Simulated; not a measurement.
Method: DFT PBE, scalar-relativistic, plane waves, PAW. Cutoff 420 eV, Γ-centred meshes of about 0.25 Å⁻¹ or finer for metals and 0.3 Å⁻¹ for insulators (2π included), Gaussian smearing. No spin polarisation.

Temperature and zero-point effects are left out.

Two relaxed structures of TaAl2F:

1.

```
Ta Al F
1.0
     3.59720   -4.32401    0.00000
     3.59720    4.32401    0.00000
     0.00000    0.00000    4.39738
Ta Al F
2 4 2
Direct
  0.90407 0.09593 0.25000
  0.09593 0.90407 0.75000
  0.91491 0.60959 0.25000
  0.08509 0.39041 0.75000
  0.60959 0.91491 0.75000
  0.39041 0.08509 0.25000
  0.61092 0.38908 0.25000
  0.38908 0.61092 0.75000
```

2.

```
Ta Al F
1.0
     1.51241    0.87319    7.98690
    -1.51241    0.87319    7.98690
     0.00000   -1.74638    7.98690
Ta Al F
1 2 1
Direct
  0.00000 0.00000 0.00000
  0.42228 0.42228 0.42228
  0.57772 0.57772 0.57772
  0.50000 0.50000 0.50000
```

Question: Which is lower in energy, and by how much?

Answer: Cell 2 is lower, by 114 meV/atom. Cell 1 has space group Cmcm (No. 63), 17.1 Å³/atom and no gap on its mesh; cell 2 has space group R-3m (No. 166), 15.8 Å³/atom and no gap. Counting Al or Ta atoms around F (for each partner element, those within 1.25 times its shortest distance or 1.15 times the sum of covalent radii, where it is the nearest in units of that sum or under 1.3), cell 1 has F 3 and cell 2 has F 2. The denser one is the lower, and pressure would at first widen the difference. In cell 1, around Ta lie 1 F at 2.54 Å, 8 Al at 2.75–2.88 Å and 2 Ta at 2.75 Å; Al has 1 F at 1.92 Å, 4 Ta at 2.75–2.88 Å and 2 Al at 2.77 Å; F is surrounded by 2 Al at 1.92 Å and 1 Ta at 2.54 Å. In cell 2, around Ta lie 6 Al at 2.76 Å and 6 Ta at 3.02 Å; Al has 1 F at 1.86 Å, 3 Ta at 2.76 Å and 6 Al at 3.02 Å; F is surrounded by 2 Al at 1.86 Å. Both come from trial cells of a structure search.

These runs have no spin–orbit coupling, which can matter for Ta. The zero gap of Cmcm may come from the functional, which often closes small gaps, or the cell may be a true semimetal. Trial moments fell under 0.15 μB along the way in Cmcm and R-3m; another start might hold them. With atoms moved at random, cell 2 came back. Cell 1 had no clear such test and can be a saddle point.

Wall-clock times, where recorded: PBE single point (4 runs, 4 to 8 atoms), 9.9 to 21 s each on one thread; PBE cell relaxation (2 runs, 4 to 8 atoms), 54 to 75 s each on one thread; PBE phonon run, 5.8 min on 3 threads. They ran on Intel Xeon Platinum 8259CL (Skylake/Cascade Lake). Launch command of the longest: `dft run input.yaml --threads 3 --pin off --max-ram 7680MiB --backend cpu --events-out ev --progress --plain --runs-dir out`. The times give a sense of scale, and aren't a controlled comparison. The hosts were shared, so the times are rough. The program was a development build.
